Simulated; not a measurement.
# TiS under strong compression

```yaml
crystal:
  lattice:
    - [3.26717, 0.00000, 0.00000]
    - [-1.63359, 2.82945, 0.00000]
    - [0.00000, 0.00000, 3.21706]
  atoms:
    - { symbol: Ti, position: [0.66667, 0.33333, 0.00000] }
    - { symbol: S, position: [0.00000, 0.00000, 0.50000] }
```

The base volume is that of a database entry, with shape and atoms relaxed on PAW files at held volume, so it needn't be at zero pressure; the structure needn't be the stable phase, at rest or compressed.

Its volume is scaled, and at each volume shape and atoms are relaxed on PAW files; all methods then take that cell.

Level of theory: DFT with PBE, scalar-relativistic, in the program; a Γ-centred 13×13×11 k mesh, Fermi–Dirac smearing of 0.05 eV, no spin polarisation. LAPW: all electrons, basis error target 1 meV/atom; PAW: frozen-core files, cutoff 420 eV; norm-conserving: pseudopotentials, cutoff 1155 eV.

Energies are extrapolated to zero smearing and count from the unscaled cell; pressure is positive in compression; gaps take the mesh and a band path. No temperature or zero-point motion is included.

| V/V0 | V (Å³/atom) | P LAPW (GPa) | ΔE LAPW (eV/atom) | P PAW − LAPW (GPa) | ΔE PAW − LAPW (meV/atom) | space group | shortest distance (Å) |
| --- | --- | --- | --- | --- | --- | --- | --- |
| 1.00 | 14.87 | 0.20 | 0.000 | -0.02 | 0.0 | P-6m2 | ? |
| 0.90 | 13.38 | 18.60 | 0.080 | -0.03 | -0.2 | P-6m2 | 2.398 |
| 0.85 | 12.64 | 32.2 | 0.196 | -0.04 | -0.3 | P-6m2 | ? |
| 0.70 | 10.41 | 104.8 | 1.079 | -0.13 | -1.4 | P-6m2 | 2.219 |

(1) Fill in "shortest distance (Å)" for the row "1.00".

(2) Give the missing entry: row "0.85", column "shortest distance (Å)".

(3) From the table, what is the rise of the enthalpy H = E + pV up to the last row, and how stiff is the crystal between the last two rows?

(4) At the smallest volume, how far does norm-conserving lie from LAPW in pressure?

(5) How do the Löwdin populations by LAPW change from the unscaled cell to the last row?

Results:

(1) 2.479.

(2) 2.355.

(3) ΔH = 1.079 eV + (104.8 GPa × 10.41 Å³ − 0.20 GPa × 14.87 Å³) × 0.006242 eV/(GPa·Å³) = 7.87 eV/atom, of which pV makes 86 %. The mean bulk modulus there is −ΔP/Δln V = 374 GPa.

(4) norm-conserving: -0.10 GPa, on a LAPW pressure of 104.8 GPa.

(5) Ti 3s 1.97 → 1.94, Ti 3d 3.06 → 3.47, S 3s 1.67 → 1.54, S 3p 4.60 → 4.37 electrons an atom. These are projections on the shells that the free atoms fill; 0.18 e a cell lies outside them at the start and 0.21 e at the end.

Time and hardware: 9 timed runs behind this (inputs of 2 atoms) took 6.8 to 33 s of wall time each (median 21 s), on one thread of Arm Neoverse V1. Launch command: `dft run input.yaml --threads 1 --pin off --max-ram 2048MiB --backend cpu --events-out ev --progress --plain --runs-dir out`. The hosts were shared, and the program was a development build.
